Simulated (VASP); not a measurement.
# Pd (an interface model) in VASP: notebook

The runs below take Pd (an interface model) through relaxation of cell and atoms, single point, with PBE.

All numbers are computed with VASP 6.6.1; they aren't measurements. Logs are shortened: lines on timing, memory, paths and dates and some standing lists are left out, and cuts for length are marked.

### 1 Starting point

The cell holds a interface, 17 atoms: a = 2.785 Å, b = 2.785 Å, c = 38.656 Å, α = 90.00°, β = 90.00°, γ = 120.00°.

The cell was built by a generator and needn't be a form met in nature.

### 2 Relaxation of cell and atoms, PBE

The input, INCAR:

```
PREC     = Accurate       # precision mode
ENCUT    = 520            # plane-wave cutoff, eV
EDIFF    = 1E-6           # SCF threshold, eV
ISMEAR   = 1              # smearing method
SIGMA    = 0.1            # smearing width, eV
LREAL    = F              # projectors in reciprocal space
LASPH    = T              # aspherical terms in the spheres
NELM     = 120            # most SCF steps
ALGO     = Normal         # electronic algorithm
ISIF     = 3              # what is computed and relaxed
LWAVE    = F              # write WAVECAR
LCHARG   = F              # write CHGCAR
GGA      = PE             # functional
IBRION   = 2              # ionic algorithm
NSW      = 90             # ionic steps
EDIFFG   = -0.01          # ionic threshold
LATTICE_CONSTRAINTS= .FALSE. .FALSE. .TRUE.
KPAR     = 4
```

The input, KPOINTS:

```
Automatic mesh
0
Gamma
  19 19 2
```

The input, POSCAR:

```
Pd
1.0
    2.7849541900      0.0000000000      0.0000000000
   -1.3924771500      2.4118411400      0.0000000000
    0.0000000000      0.0000000000     38.6563961600
Pd
17
Direct
    0.0000000000      0.0000000000      0.0000000000
    0.3333330000      0.6666670000      0.0588235300
    0.6666670000      0.3333330000      0.1176470500
    0.0000000000      0.0000000000      0.1764705800
    0.3333330000      0.6666670000      0.2352941100
    0.6666670000      0.3333330000      0.2941176300
    0.0000000000      0.0000000000      0.3529411600
    0.3333330000      0.6666670000      0.4117646800
    0.6666670000      0.3333330000      0.4705882100
    0.0000000000      0.0000000000      0.5294117400
    0.3333330000      0.6666670000      0.5882352600
    0.6666670000      0.3333330000      0.6470587900
    0.0000000000      0.0000000000      0.7058823400
    0.3333330000      0.6666670000      0.7647058700
    0.6666670000      0.3333330000      0.8235293900
    0.0000000000      0.0000000000      0.8823529200
    0.3333330000      0.6666670000      0.9411764500
```

Potentials or basis: VASP PAW PBE potentials, release 64 (Pd).

Command:

```sh
> cat potpaw_PBE.64/Pd/POTCAR > POTCAR
> mpirun -np 4 vasp_std > vasp.out
```

OUTCAR:

```text
PREC = Accurate
   ENCUT = 520
   EDIFF = 1E-6
   ISMEAR = 1
   LREAL = F
   LASPH = T
   NELM = 120
   ISIF = 3
   GGA = PE
   IBRION = 2
   NSW = 90
   EDIFFG = -0.01

 ion  position               nearest neighbor table
   1  0.000  0.000  0.000-   2 2.78  17 2.78   2 2.78   2 2.78  17 2.78  17 2.78
   2  0.333  0.667  0.059-   3 2.78   3 2.78   1 2.78   1 2.78   1 2.78   3 2.78
   3  0.667  0.333  0.118-   2 2.78   2 2.78   4 2.78   4 2.78   4 2.78   2 2.78
   4  0.000  0.000  0.176-   3 2.78   5 2.78   3 2.78   5 2.78   3 2.78   5 2.78
   5  0.333  0.667  0.235-   6 2.78   6 2.78   4 2.78   4 2.78   4 2.78   6 2.78
   6  0.667  0.333  0.294-   5 2.78   5 2.78   7 2.78   7 2.78   7 2.78   5 2.78
[... 9 lines left out ...]
  16  0.000  0.000  0.882-  17 2.78  15 2.78  17 2.78  15 2.78  17 2.78  15 2.78
  17  0.333  0.667  0.941-  16 2.78   1 2.78  16 2.78  16 2.78   1 2.78   1 2.78

  LATTYP: Found a hexagonal cell.
 ALAT       =     2.7849541900
 C/A-ratio  =    13.8804423781

  Lattice vectors:

 A1 = (   2.7849541900,   0.0000000000,   0.0000000000)
 A2 = (  -1.3924771500,   2.4118411400,   0.0000000000)
 A3 = (   0.0000000000,   0.0000000000,  38.6563961600)

Analysis of symmetry for initial positions (statically):
=====================================================================
 Subroutine PRICEL returns:
 Original cell was already a primitive cell.

 Routine SETGRP: Setting up the symmetry group for a
 hexagonal supercell.

 Subroutine GETGRP returns: Found 12 space group operations
 (whereof  6 operations were pure point group operations)
 out of a pool of 24 trial point group operations.

The static configuration has the point symmetry C_3v.
 The point group associated with its full space group is D_3d.

Analysis of symmetry for dynamics (positions and initial velocities):
=====================================================================
 Subroutine PRICEL returns:
 Original cell was already a primitive cell.

 Routine SETGRP: Setting up the symmetry group for a
 hexagonal supercell.

 Subroutine GETGRP returns: Found 12 space group operations
 (whereof  6 operations were pure point group operations)
 out of a pool of 24 trial point group operations.

The dynamic configuration has the point symmetry C_3v.
 The point group associated with its full space group is D_3d.

 Subroutine INISYM returns: Found 12 space group operations
 (whereof  6 operations are pure point group operations),
 and found     1 'primitive' translations

----------------------------------------------------------------------------------------

                                     Primitive cell

  volume of cell :     259.6499

  direct lattice vectors                    reciprocal lattice vectors
     2.784954190  0.000000000  0.000000000     0.359072334  0.207310511  0.000000000
    -1.392477150  2.411841140  0.000000000     0.000000000  0.414621006  0.000000000
     0.000000000  0.000000000 38.656396160     0.000000000  0.000000000  0.025868940

  length of vectors
     2.784954190  2.784954272 38.656396160     0.414621018  0.414621006  0.025868940

  position of ions in fractional coordinates (direct lattice)
     0.000000000  0.000000000  0.000000000
     0.333333000  0.666667000  0.058823530
     0.666667000  0.333333000  0.117647050
     0.000000000  0.000000000  0.176470580
     0.333333000  0.666667000  0.235294110
     0.666667000  0.333333000  0.294117630
[... 9 lines left out ...]
     0.000000000  0.000000000  0.882352920
     0.333333000  0.666667000  0.941176450

  ion indices of the primitive-cell ions
   primitive index   ion index
                 1           1
                 2           2
                 3           3
                 4           4
                 5           5
                 6           6
[... 9 lines left out ...]
                16          16
                17          17

----------------------------------------------------------------------------------------

 KPOINTS: Automatic mesh

Automatic generation of k-mesh.
 Grid dimensions read from file:
 generate k-points for:   19   19    2

 Generating k-lattice:

  Cartesian coordinates                     Fractional coordinates (reciprocal lattice)
     0.018898544  0.010911080  0.000000000     0.052631579  0.000000000  0.000000000
     0.000000000  0.021822158  0.000000000     0.000000000  0.052631579  0.000000000
     0.000000000  0.000000000  0.012934470     0.000000000  0.000000000  0.500000000

  Length of vectors
     0.021822159  0.021822158  0.012934470

  Shift w.r.t. Gamma in fractional coordinates (k-lattice)
     0.000000000  0.000000000  0.000000000

 Subroutine IBZKPT returns following result:
 ===========================================

 Found     80 irreducible k-points:

 Following reciprocal coordinates:
            Coordinates               Weight
  0.000000  0.000000  0.000000      1.000000
  0.052632  0.000000  0.000000      6.000000
  0.105263  0.000000  0.000000      6.000000
  0.157895  0.000000  0.000000      6.000000
  0.210526  0.000000  0.000000      6.000000
  0.263158  0.000000  0.000000      6.000000
[... 16 lines left out ...]
  0.263158  0.105263  0.000000     12.000000
  0.315789  0.105263  0.000000     12.000000
 [... further k-points ...]
   k-points           NKPTS =     80   k-points in BZ     NKDIM =     80   number of bands    NBANDS=    102
   number of dos      NEDOS =    301   number of ions     NIONS =     17
   total plane-waves  NPLWV = 165888
   dimension x,y,z NGX =    24 NGY =   24 NGZ =  288
   dimension x,y,z NGXF=    48 NGYF=   48 NGZF=  576
   ions per type =              17
   NGX,Y,Z   is equivalent  to a cutoff of  14.33, 14.33, 12.39 a.u.
   NGXF,Y,Z  is equivalent  to a cutoff of  28.65, 28.65, 24.77 a.u.
 SYSTEM =  unknown system
   PREC   = accura    normal or accurate (medium, high low for compatibility)
   ISTART =      0    job   : 0-new  1-cont  2-samecut
   ICHARG =      2    charge: 1-file 2-atom 10-const
   ISPIN  =      1    spin polarized calculation?
   LNONCOLLINEAR =      F non collinear calculations
   LSORBIT =      F    spin-orbit coupling
   LASPH  =      T    aspherical Exc in radial PAW
   ENCUT  =  520.0 eV  38.22 Ry    6.18 a.u.   5.18  5.18 71.88*2*pi/ulx,y,z
   NELM   =    120;   NELMIN=  2; NELMDL= -5     # of ELM steps
   EDIFF  = 0.1E-05   stopping-criterion for ELM
   LREAL  =      F    real-space projection
   EDIFFG = -.1E-01   stopping-criterion for IOM
   NSW    =     90    number of steps for IOM
   IBRION =      2    ionic relax: 0-MD 1-quasi-New 2-CG
   NFREE  =      1    steps in history (QN), initial steepest desc. (CG)
   ISIF   =      3    stress and relaxation
   ISYM   =      2    0-nonsym 1-usesym 2-fastsym
   POTIM  = 0.5000    time-step for ionic-motion
   TEBEG  =    0.0;   TEEND  =   0.0 temperature during run
   PSTRESS=    0.0 pullay stress
   NELECT =     170.0000    total number of electrons
   NUPDOWN=      -1.0000    fix difference up-down
   EMIN   =  10.00;   EMAX   =-10.00  energy-range for DOS
   EFERMI =   0.00;   METHOD = LEGACY
   ISMEAR =     1;   SIGMA  =   0.10  broadening in eV -4-tet -1-fermi 0-gaus
   EFERMI_NEDOS =   21; number of points for ismear=-14 and -15
   IALGO  =     38    algorithm
   IMIX   =      4    mixing-type and parameters
     AMIX     =   0.40;   BMIX     =  1.00
     AMIX_MAG =   1.60;   BMIX_MAG =  1.00
  volume/ion in A,a.u.               =      15.27       103.07
  Fermi-wavevector in a.u.,A,eV,Ry     =   1.421549  2.686338 27.494666  2.020801
  Thomas-Fermi vector in A             =   2.542347
   LORBIT       =      0    0 simple, 1 ext, 2 COOP (PROOUT), +10 PAW based schemes
   GGA     = PE    functional components
   LHFCALC =     F    Hartree Fock is set to
   AEXX    =    0.0000 exact exchange contribution
   IVDW    =     0    specifies the selected vdW correction
   LEPSILON=     F    determine dielectric tensor
   LRPA    =     F    only Hartree local field effects (RPA)
 conjugate gradient relaxation of ions
 non-spin polarized calculation
 Methfessel and Paxton  Order N= 1 SIGMA  =   0.10
  energy-cutoff  :      520.00
  volume of cell :      259.65
 maximum number of plane-waves:      7039
 NGX is ok and might be reduce to    24
   NGX = 11   NGY = 11   NGZ =143

--------------------------------------- Ionic step        1  -------------------------------------------

 number of electron     170.0000031 magnetization

 Free energy of the ion-electron system (eV)
  ---------------------------------------------------
  ext. energy  EPLUGINS =         0.00000000
  ---------------------------------------------------
  free energy    TOTEN  =       -88.60682527 eV

  energy without entropy =      -88.59691786  energy(sigma->0) =      -88.60352280

------------------------ aborting loop because EDIFF is reached ----------------------------------------

  FORCE on cell =-STRESS in cart. coord.  units (eV):
  Direction    XX          YY          ZZ          XY          YZ          ZX
  --------------------------------------------------------------------------------------
  -------------------------------------------------------------------------------------
  Total        0.2224568      0.2224568      0.9262977     -0.0000000     -0.0000000     -0.0000000
  in kB        1.3726761      1.3726762      5.7157475     -0.0000000     -0.0000000     -0.0000000
  external PRESSURE =       2.8203666 kB  Pullay stress =       0.0000000 kB
[... 134 lines left out ...]
  FREE ENERGIE OF THE ION-ELECTRON SYSTEM (eV)
  ---------------------------------------------------
  free  energy   TOTEN  =       -88.6086561459 eV

  energy  without entropy=      -88.5984867190  energy(sigma->0) =      -88.60526634

[... ionic steps 4 to 15 ...]

--------------------------------------- Ionic step       16  -------------------------------------------

 number of electron     170.0000021 magnetization

------------------------ aborting loop because EDIFF is reached ----------------------------------------
[... 97 lines left out ...]
--------------------------------------- Ionic step       18  -------------------------------------------

 number of electron     170.0000021 magnetization

 Free energy of the ion-electron system (eV)
  ---------------------------------------------------
  ext. energy  EPLUGINS =         0.00000000
  ---------------------------------------------------
  free energy    TOTEN  =       -88.60986841 eV

  energy without entropy =      -88.59984203  energy(sigma->0) =      -88.60652628

 E-fermi :   9.1691     XC(G=0): -12.9531

 val. band max:        9.1688380600   @ k =   0.2632   0.0000   0.0000
 cond. band min:       9.1703844291   @ k =   0.3158   0.0526   0.0000
 fundamental gap:      0.0015463690
 Fermi energy:         9.1691250463

 k-point     1 :       0.0000    0.0000    0.0000
  band No.  band energies     occupation
      1       2.3125      2.00000
      2       2.4265      2.00000
      3       2.4417      2.00000
      4       2.7794      2.00000
      5       2.7884      2.00000
      6       3.3037      2.00000
[... 2389 lines left out ...]
     96      12.2715      0.00000
     97      12.8546      0.00000

 [... further k-points ...]

 [bands above 97 left out]

------------------------ aborting loop because EDIFF is reached ----------------------------------------

  FORCE on cell =-STRESS in cart. coord.  units (eV):
  Direction    XX          YY          ZZ          XY          YZ          ZX
  --------------------------------------------------------------------------------------
  -------------------------------------------------------------------------------------
  Total       -0.2577837     -0.2577837     -0.0090913      0.0000000      0.0000000     -0.0000000
  in kB       -1.5870499     -1.5870499     -0.0559705      0.0000000      0.0000000     -0.0000000
  external PRESSURE =      -1.0766901 kB  Pullay stress =       0.0000000 kB
[... 32 lines left out ...]
  FREE ENERGIE OF THE ION-ELECTRON SYSTEM (eV)
  ---------------------------------------------------
  free  energy   TOTEN  =       -88.6098684097 eV

  energy  without entropy=      -88.5998420282  energy(sigma->0) =      -88.60652628

 reached required accuracy - stopping structural energy minimisation
```

Run time: 2.6 h. Hardware: 4 MPI ranks of AMD EPYC 9R14 (Zen 4), shared host; peak memory 1.4 GiB.

What came out:

| Property | Result |
| --- | --- |
| Free energy | -88.6099 eV |
| Relaxed volume | 15.31 Å³/atom |
| Relaxed cell | a = 2.785 Å, b = 2.785 Å, c = 38.744 Å, α = 90.00°, β = 90.00°, γ = 120.00° |
| Space group after relaxing (to 0.05 Å) | P-3m1 (No. 164) |
| Energy gained by relaxing | 0.2 meV/atom |
| Ionic steps | 18 |
| Pressure after relaxing | -0.1 GPa |
| Largest force after relaxing | 0.009 eV/Å |
| Band gap on the k mesh | none (metal or under the smearing width) |

Forces on the atoms (eV/Å):
```
Pd   0.000  0.000 -0.002
Pd   0.000  0.000  0.002
Pd   0.000  0.000 -0.002
Pd   0.000  0.000  0.002
Pd   0.000  0.000  0.002
Pd   0.000  0.000  0.009
Pd   0.000  0.000  0.005
Pd   0.000  0.000 -0.001
Pd   0.000  0.000  0.000
Pd   0.000  0.000  0.001
Pd   0.000  0.000 -0.005
Pd   0.000  0.000 -0.009
Pd   0.000  0.000 -0.002
Pd   0.000  0.000 -0.002
Pd   0.000  0.000  0.002
Pd   0.000  0.000 -0.002
Pd   0.000  0.000  0.002
```

Stress tensor (GPa, compression positive):
```
-0.16  0.00  0.00
 0.00 -0.16  0.00
 0.00  0.00 -0.01
```

Step by step:
| step | energy change (eV) | largest force (eV/Å) | pressure (GPa) | volume (Å³) |
| --- | --- | --- | --- | --- |
| 1 | 0.0000 | 0.0764 | 0.28 | 259.65 |
| 2 | -0.0018 | 0.0516 | -0.16 | 260.33 |
| 3 | -0.0018 | 0.0497 | -0.20 | 260.39 |
| 4 | -0.0022 | 0.0340 | -0.16 | 260.33 |
| 5 | -0.0025 | 0.0279 | -0.11 | 260.25 |
| 6 | -0.0023 | 0.0472 | -0.01 | 260.10 |
| 7 | -0.0026 | 0.0329 | -0.08 | 260.21 |
| 8 | -0.0027 | 0.0190 | -0.10 | 260.24 |
| 9 | -0.0028 | 0.0193 | -0.11 | 260.26 |
| 10 | -0.0028 | 0.0302 | -0.14 | 260.30 |
| 11 | -0.0028 | 0.0233 | -0.12 | 260.27 |
| 12 | -0.0029 | 0.0126 | -0.09 | 260.23 |
| 13 | -0.0029 | 0.0149 | -0.08 | 260.21 |
| 14 | -0.0029 | 0.0195 | -0.06 | 260.17 |
| 15 | -0.0029 | 0.0168 | -0.07 | 260.20 |
| 16 | -0.0030 | 0.0105 | -0.11 | 260.26 |
| 17 | -0.0030 | 0.0115 | -0.12 | 260.28 |
| 18 | -0.0030 | 0.0090 | -0.11 | 260.24 |

Final structure:
```cif
data_structure
_symmetry_space_group_name_H-M 'P 1'
_symmetry_Int_Tables_number 1
_cell_length_a 2.7850
_cell_length_b 2.7850
_cell_length_c 38.7444
_cell_angle_alpha 90.000
_cell_angle_beta 90.000
_cell_angle_gamma 120.000
_cell_volume 260.24
loop_
_atom_site_label
_atom_site_type_symbol
_atom_site_fract_x
_atom_site_fract_y
_atom_site_fract_z
_atom_site_occupancy
Pd1 Pd 0.00000 0.00000 0.00028 1
Pd2 Pd 0.33333 0.66667 0.05932 1
Pd3 Pd 0.66667 0.33333 0.11795 1
Pd4 Pd 0.00000 0.00000 0.17662 1
Pd5 Pd 0.33333 0.66667 0.23536 1
Pd6 Pd 0.66667 0.33333 0.29412 1
Pd7 Pd 0.00000 0.00000 0.35292 1
Pd8 Pd 0.33333 0.66667 0.41176 1
Pd9 Pd 0.66667 0.33333 0.47059 1
Pd10 Pd 0.00000 0.00000 0.52942 1
Pd11 Pd 0.33333 0.66667 0.58825 1
Pd12 Pd 0.66667 0.33333 0.64706 1
Pd13 Pd 0.00000 0.00000 0.70581 1
Pd14 Pd 0.33333 0.66667 0.76455 1
Pd15 Pd 0.66667 0.33333 0.82322 1
Pd16 Pd 0.00000 0.00000 0.88186 1
Pd17 Pd 0.33333 0.66667 0.94089 1
```

(Continued in part 2 of 2.)
